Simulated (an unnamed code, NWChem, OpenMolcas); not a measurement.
A correction line for B3LYP/6-311+G**: atomisation enthalpy at 298 K

The atomisation enthalpy at 298 K in kJ/mol of 6 O-containing molecules: x at B3LYP/6-311+G**, y from tabulated heats of molecules and atoms (Active Thermochemical Tables, CRC Handbook of Chemistry and Physics, NIST-JANAF tables). Shapes, held fixed at every level: PBE0-D4/def2-TZVP. Flexible molecules stand in one conformer, not always the lowest. Computed values hold a harmonic thermal term (PBE0-D4/def2-TZVP) and the atoms' spin-orbit lowering. Programs: unnamed code, NWChem 7.3.0, OpenMolcas 26.06. A level may come from different programs for different species; with the same settings they agree closely.

| molecule | x (kJ/mol) | y (kJ/mol) |
| --- | --- | --- |
| SO3 (sulfur trioxide) | 1161 | 1420 |
| SO2F2 (sulfuryl fluoride) | 1373 | 1693 |
| HNO3 (peroxynitrous acid) | 1404 | 1451 |
| C3O2 (carbon suboxide) | 2724 | 2745 |
| C2H4O2 (methyl formate) | 3114 | ? |
| C2H4O2 (acetic acid) | 3184 | 3236 |

Problem. Fit y = c + s·x to the known rows and predict y for C2H4O2 (methyl formate).

Solution. 
1. Means of the 5 rows: x = 1969.20, y = 2109.0.
2. Σ(Δx)² = 3373555, Σ(Δx·Δy) = 3025903, so the slope is 3025903/3373555 = 0.89695.
3. Intercept: 2109.0 − (0.89695) × 1969.20 = 342.7. The largest residual of the fit is 151.
4. C2H4O2 (methyl formate): 342.7 + 0.89695 × 3114 = 3136 kJ/mol.

The tabulated heats give 3162 kJ/mol, so the prediction is off by -26 kJ/mol, within the largest residual. Uncorrected, B3LYP/6-311+G** misses C2H4O2 (methyl formate) by -48 kJ/mol, and the other rows by 140 on average. The line removes about 45 % of this miss, partly by chance. Left out in turn, the other rows are missed by 122 kJ/mol on average, hardly better than no correction. The heats of SO2F2 (sulfuryl fluoride) come from older tables and can be uncertain by 10 kJ/mol or more.

Timing: PBE0-D4/def2-TZVP vibrational analysis in the unnamed code (6 runs, 4 to 8 atoms), 11 to 68 s each on 2 to 4 threads. Each time covers all that its run computed. Some hosts were shared, and the unnamed code was a development build.
